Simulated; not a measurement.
Energy ranking of MgCdTe₃ structures

Level of theory: DFT PBE, scalar-relativistic, plane waves, PAW. Settings: cutoff 420 eV, Γ-centred meshes spaced at most about 0.3 Å⁻¹, and about 0.25 Å⁻¹ or finer for metals (2π included), Gaussian smearing. No spin polarisation.

Formation energies are uncorrected and refer to the elements' standard structures at the same level.

All energies are static (0 K, no zero-point motion). Only the structures computed here compete, so a lower one can exist. These runs have no spin–orbit coupling, which can matter for Te. The reference form of Te is held partly by dispersion forces, which this level lacks.

Invented guesses were relaxed alike, and ends that match in structure were merged. ΔE counts from the first row. Coordination counts Te atoms around Cd and Mg (those within 1.25 times the shortest such distance or 1.15 times the sum of covalent radii, 1.27 where that leaves under three; the shortest distance is added where it exceeds 1.18 times the sum of covalent radii). The ends were matched against large subsets of the Crystallography Open Database and the Materials Project, so a missing match doesn't prove that a structure is unreported.

```
#         reached from               type and space group  atoms  Å³/atom            coordination  ΔE (meV/atom)  gap on mesh (eV)  in databases
1     Ag3SI type (R32)                      R32 (No. 155)      5     35.4              Mg 3, Cd 6              0              0.00      no match
2          random cell                     R-3m (No. 166)      5     35.9   Mg 6 from 3.3 Å, Cd 6            312              0.00      no match
3  RbCaH3 type (Pm-3m)  cubic perovskite, Pm-3m (No. 221)      5     33.3  Mg 6, Cd 12 from 3.9 Å            500              0.00      no match
4          random cell                   P6/mmm (No. 191)      5     39.3  Mg 12 from 4.2 Å, Cd 6            580              0.00      no match
5  Lu3SnC type (Pm-3m)  cubic perovskite, Pm-3m (No. 221)      5     35.1  Mg 12 from 4.0 Å, Cd 6            652              0.00      no match
```

The lowest: Space group R32 (No. 155), trigonal, a = 7.928 Å, c = 9.742 Å. Mg is surrounded by 3 Te at 2.76 Å; Cd is surrounded by 6 Te at 3.05 Å; around Te lie 1 Mg at 2.76 Å, 2 Cd at 3.05 Å and 2 Te at 3.25 Å. Its energy over the elements is −0.28 eV/atom. Whether it is stable depends on the other phases of the system, which aren't compared here. An observed structure of this formula, if there is one, may be missing.

Space group R32:H (No. 155). a = 7.928 Å, b = 7.928 Å, c = 9.742 Å, α = 90.00°, β = 90.00°, γ = 120.00°
```
atom  site  symmetry       x       y       z
  Mg    3b        32  0.3333  0.6667  0.1667
  Cd    3a        32  0.0000  0.0000  0.0000
  Te    9e        .2  0.9855  0.3188  0.1667
```

The second: Space group R-3m (No. 166), trigonal, a = 6.655 Å, c = 14.037 Å. Mg is surrounded by 6 Te at 3.33 Å; around Cd lie 6 Te at 3.03 Å; Te is surrounded by 2 Cd at 3.03 Å, 2 Mg at 3.33 Å and 4 Te at 3.33 Å. Counting Te atoms around Cd and Mg, the first has Mg 3, Cd 6 and the second has Mg 6 from 3.3 Å, Cd 6. Cells relaxed within their symmetry can be saddle points. Some types were kept out of the candidates beforehand, so the set may lack a known form.
